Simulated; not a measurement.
## KLuSe₂ (NaFeO2-type structure)

The computed numbers are results of PBE, scalar-relativistic (no spin polarisation) in a plane-wave PAW code at 420 eV, Γ-centred 10×10×10 mesh, 0.05 eV Gaussian smearing; PAW files: the program's generated set soft_2.

```yaml
crystal:
  lattice:
    - [2.07007, 1.19515, 7.66761]
    - [-2.07007, 1.19515, 7.66761]
    - [0.00000, -2.39031, 7.66761]
  atoms:
    - { symbol: K, position: [0.50000, 0.50000, 0.50000] }
    - { symbol: Lu, position: [0.00000, 0.00000, 0.00000] }
    - { symbol: Se, position: [0.26602, 0.26602, 0.26602] }
    - { symbol: Se, position: [0.73398, 0.73398, 0.73398] }
```

The cell came from substitution into a structure type; whether the compound takes it is for experiment to say.

The geometry was relaxed with PBE and stays fixed; the gap of the first row includes a band path, the others are on their meshes. A negative pressure means that the level wants a smaller cell.

```csv
level,k-mesh,gap (eV),P (GPa),f electrons (Löwdin),rough cost (core-min)
PBE,10×10×10,1.99,0.0,14.00,–
```

Question: What do the gap and the pressure become under r²SCAN (10×10×10, 500 eV)?

Answer: Gap 2.40 eV, pressure -1.0 GPa; cost roughly 2 core-minutes.

Question: And under PBEsol (10×10×10): gap, pressure?

Answer: Gap 1.90 eV, pressure -2.2 GPa; cost of the order of 40 core-seconds.

Question: And under PBE with spin–orbit coupling (10×10×10): gap, pressure?

Answer: Gap 1.83 eV, pressure -0.1 GPa; cost roughly 7 core-minutes.

Question: And under LDA (10×10×10): gap, pressure?

Answer: Gap 1.82 eV, pressure -4.1 GPa; cost roughly 40 core-seconds.

**Why the levels differ.**

To first order a pressure P at this geometry moves the equilibrium volume by ΔV/V ≈ P/B0, with B0 = 37 GPa from PBE's equation of state: r²SCAN −0.98/37.4 = −2.6 %, about 27.7 Å³/atom; PBEsol −2.23/37.4 = −6.0 %, about 26.8 Å³/atom; LDA −4.10/37.4 = −11.0 %, about 25.3 Å³/atom (from 28.46). These are estimates, not relaxations, and those over 6 % overshoot where the cell shrinks, since it stiffens.

The pressures rise from LDA over PBEsol to PBE. The gradient terms favour an uneven density and so weaken the binding; PBEsol's are smaller than PBE's, and LDA has none.

Spin–orbit coupling narrows the gap on the mesh by 0.16 eV: it mixes and splits the levels near the band edges, and the outer parts move into the gap.

Kohn–Sham gaps of semilocal functionals lie under measured ones, often by a third or more.

Pressures are a third of the stress tensor's trace; costs are rough, on shared cores (Arm Neoverse V1).
